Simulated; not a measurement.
Steps from a short run of molecular dynamics on a 2×2×1 supercell (16 atoms) of ZnCdS₂ (ordering on zincblende), relaxed with r2SCAN; forces from PBE in a plane-wave code, 2×2×2 mesh, Fermi-Dirac smearing of 0.069 eV, a Langevin thermostat at fixed volume, set at 800 K. Classical nuclei, no spin polarisation; a few dozen steps show the first response, not equilibrium. The structure comes from a prototype and may be hypothetical.

Cell vectors in Å:
```
7.9147 0.0000 0.0000
0.0000 7.9147 0.0000
0.0000 0.0000 5.7001
```

Task: At 6 fs the positions in Å are
```
Zn   0.016  -0.018   0.054
S   -0.013   1.947   1.257
Cd   1.958   1.970   2.870
S    1.936  -0.018   4.430
Zn   0.005   3.932  -0.039
S   -0.019   5.948   1.284
Cd   1.987   5.946   2.843
S    1.978   3.972   4.413
Zn   3.955  -0.024  -0.005
S    3.991   1.949   1.250
Cd   5.935   1.967   2.850
S    5.942   0.008   4.381
Zn   3.971   3.993  -0.010
S    3.971   5.956   1.270
Cd   5.941   5.952   2.852
S    5.913   3.976   4.415
```
What are the forces, and how far does the free energy (smearing included) lie above that of step 0, with the atoms on their sites?

Result: 4.8 meV an atom; forces in eV/Å:
```
Zn  -0.249  -0.024  -0.328
S    0.129   0.377   0.185
Cd   0.184  -0.022  -0.234
S    0.289   0.081  -0.039
Zn  -0.107   0.122   0.173
S    0.162  -0.419  -0.039
Cd  -0.060   0.008  -0.104
S    0.067  -0.083  -0.019
Zn   0.029   0.155  -0.234
S   -0.381   0.302   0.151
Cd  -0.023   0.154  -0.047
S    0.006  -0.062   0.417
Zn  -0.124  -0.237   0.139
S   -0.113  -0.188   0.112
Cd  -0.021  -0.041  -0.016
S    0.211  -0.123  -0.118
```

Task: At 42 fs the positions in Å are
```
Zn   0.074  -0.092   0.246
S   -0.101   1.931   1.198
Cd   1.857   1.951   2.989
S    1.815   0.025   4.534
Zn   0.003   3.912  -0.220
S    0.007   5.811   1.346
Cd   1.963   6.079   2.709
S    1.979   4.028   4.372
Zn   3.981  -0.163  -0.114
S    3.979   1.857   1.123
Cd   5.861   1.895   2.811
S    5.929  -0.047   4.384
Zn   4.039   4.125   0.067
S    3.942   5.935   1.244
Cd   5.973   6.046   2.857
S    5.859   3.984   4.335
```
What are the forces, and how far does the free energy (smearing included) lie above that of step 0, with the atoms on their sites?

Result: 60.6 meV an atom; forces in eV/Å:
```
Zn  -0.757  -0.207  -0.351
S    0.457   0.640   0.630
Cd   0.288   0.239  -0.996
S    1.013  -0.645  -0.811
Zn  -0.337  -0.060   0.429
S   -0.587  -0.194  -0.808
Cd   0.248  -0.114   1.164
S    0.456   0.255  -0.152
Zn  -0.316   0.759  -0.112
S   -0.660   0.616   0.669
Cd  -0.223   0.285  -0.098
S    0.326   0.503   0.651
Zn  -0.353  -1.798  -0.686
S    0.347   0.640   0.906
Cd  -0.215  -0.697  -0.364
S    0.313  -0.224  -0.071
```

Task: At 72 fs the positions in Å are
```
Zn   0.011  -0.126   0.274
S   -0.026   2.062   1.191
Cd   1.797   1.988   2.995
S    1.850   0.009   4.438
Zn  -0.041   3.978  -0.249
S   -0.028   5.702   1.324
Cd   2.009   6.252   2.668
S    2.113   4.101   4.330
Zn   3.940  -0.202  -0.300
S    3.730   1.876   1.111
Cd   5.850   1.822   2.753
S    5.845  -0.080   4.403
Zn   3.998   4.000   0.073
S    4.062   5.965   1.287
Cd   6.016   6.058   2.826
S    5.964   3.949   4.349
```
What are the forces, and how far does the free energy (smearing included) lie above that of step 0, with the atoms on their sites?

Result: 71.3 meV an atom; forces in eV/Å:
```
Zn  -0.267   0.287  -0.426
S   -0.199  -0.788   0.376
Cd   0.441   0.688  -0.713
S   -0.219  -0.223   0.300
Zn   1.037  -0.226   0.085
S    0.484   0.818  -0.423
Cd   0.130  -0.969   0.193
S   -0.585   0.162  -0.042
Zn  -0.987   0.486   1.225
S    0.604   0.006   0.722
Cd  -0.457   0.610  -0.407
S    1.585   0.795   0.090
Zn  -0.038  -0.585  -0.222
S   -0.408   0.092  -0.330
Cd  -0.260  -0.930   0.155
S   -0.862  -0.222  -0.582
```

Task: At 78 fs the positions in Å are
```
Zn   0.009  -0.131   0.273
S   -0.004   2.057   1.208
Cd   1.786   2.003   2.986
S    1.854  -0.008   4.418
Zn  -0.059   3.997  -0.249
S   -0.033   5.695   1.306
Cd   2.022   6.276   2.679
S    2.111   4.100   4.321
Zn   3.913  -0.207  -0.304
S    3.682   1.888   1.115
Cd   5.849   1.807   2.746
S    5.856  -0.065   4.404
Zn   3.998   3.960   0.071
S    4.084   6.005   1.286
Cd   6.013   6.060   2.818
S    5.991   3.943   4.352
```
What are the forces, and how far does the free energy (smearing included) lie above that of step 0, with the atoms on their sites?

Result: 76.4 meV an atom; forces in eV/Å:
```
Zn  -0.244   0.327  -0.442
S   -0.435  -0.768   0.159
Cd   0.484   0.595  -0.481
S   -0.376   0.158   0.516
Zn   1.393  -0.364   0.200
S    0.645   0.954  -0.159
Cd   0.083  -1.281  -0.202
S   -0.527   0.219   0.035
Zn  -0.584   0.564   1.053
S    0.843  -0.126   0.692
Cd  -0.448   0.681  -0.464
S    1.281   0.643   0.221
Zn  -0.024  -0.196  -0.188
S   -0.632  -0.311  -0.459
Cd  -0.143  -0.868   0.310
S   -1.314  -0.227  -0.791
```

Task: At 108 fs the positions in Å are
```
Zn   0.054  -0.112   0.184
S   -0.058   2.018   1.297
Cd   1.722   2.076   2.977
S    1.741   0.091   4.353
Zn  -0.048   4.101  -0.256
S    0.001   5.831   1.149
Cd   2.073   6.327   2.678
S    2.010   4.143   4.295
Zn   3.785  -0.132  -0.229
S    3.616   1.923   1.172
Cd   5.827   1.734   2.720
S    6.056  -0.043   4.418
Zn   3.972   3.894   0.016
S    4.052   6.097   1.208
Cd   5.947   6.020   2.804
S    5.906   3.803   4.337
```
What are the forces, and how far does the free energy (smearing included) lie above that of step 0, with the atoms on their sites?

Result: 76.3 meV an atom; forces in eV/Å:
```
Zn  -0.545   1.113  -0.203
S   -0.346  -0.184  -0.835
Cd   0.453   0.703  -0.481
S    0.784  -0.230   0.526
Zn   0.372  -0.925  -0.113
S    0.113   0.138   1.403
Cd  -0.301  -1.268  -0.256
S    0.080   0.385   0.121
Zn   0.492   1.105  -0.103
S    0.919  -0.245   0.411
Cd  -0.553   0.583  -0.378
S   -0.913  -0.012   0.322
Zn  -0.176   0.188  -0.192
S   -0.306  -1.129  -0.053
Cd   0.367  -0.722   0.290
S   -0.440   0.500  -0.457
```

Task: At 114 fs the positions in Å are
```
Zn   0.062  -0.099   0.162
S   -0.093   2.019   1.304
Cd   1.716   2.085   2.972
S    1.733   0.128   4.345
Zn  -0.029   4.110  -0.258
S    0.015   5.875   1.157
Cd   2.093   6.322   2.664
S    1.972   4.148   4.304
Zn   3.769  -0.099  -0.206
S    3.656   1.899   1.226
Cd   5.823   1.734   2.715
S    6.090  -0.054   4.436
Zn   3.960   3.905   0.022
S    4.034   6.106   1.176
Cd   5.935   6.000   2.815
S    5.877   3.768   4.334
```
What are the forces, and how far does the free energy (smearing included) lie above that of step 0, with the atoms on their sites?

Result: 74.5 meV an atom; forces in eV/Å:
```
Zn  -0.559   1.215  -0.106
S    0.023  -0.061  -0.914
Cd   0.346   0.802  -0.671
S    1.013  -0.597   0.450
Zn  -0.086  -0.800   0.076
S   -0.028  -0.319   1.326
Cd  -0.443  -1.029   0.034
S    0.405   0.383   0.030
Zn   0.504   1.159  -0.271
S    0.661   0.064   0.137
Cd  -0.543   0.356  -0.120
S   -1.200   0.024   0.044
Zn  -0.217   0.012  -0.152
S   -0.019  -1.294   0.159
Cd   0.334  -0.633   0.240
S   -0.190   0.720  -0.261
```

Timing: the PBE dynamics run behind this (16 atoms in its input) needed 3.2 min of wall time on 4 threads of Arm Neoverse V1, with a peak memory of 1.3 GiB. Launch command: `dft run input.yaml --threads 4 --pin off --max-ram 3686MiB --backend cpu --events-out ev --progress --plain --runs-dir out`. The host was shared with other jobs. The program was a development build.
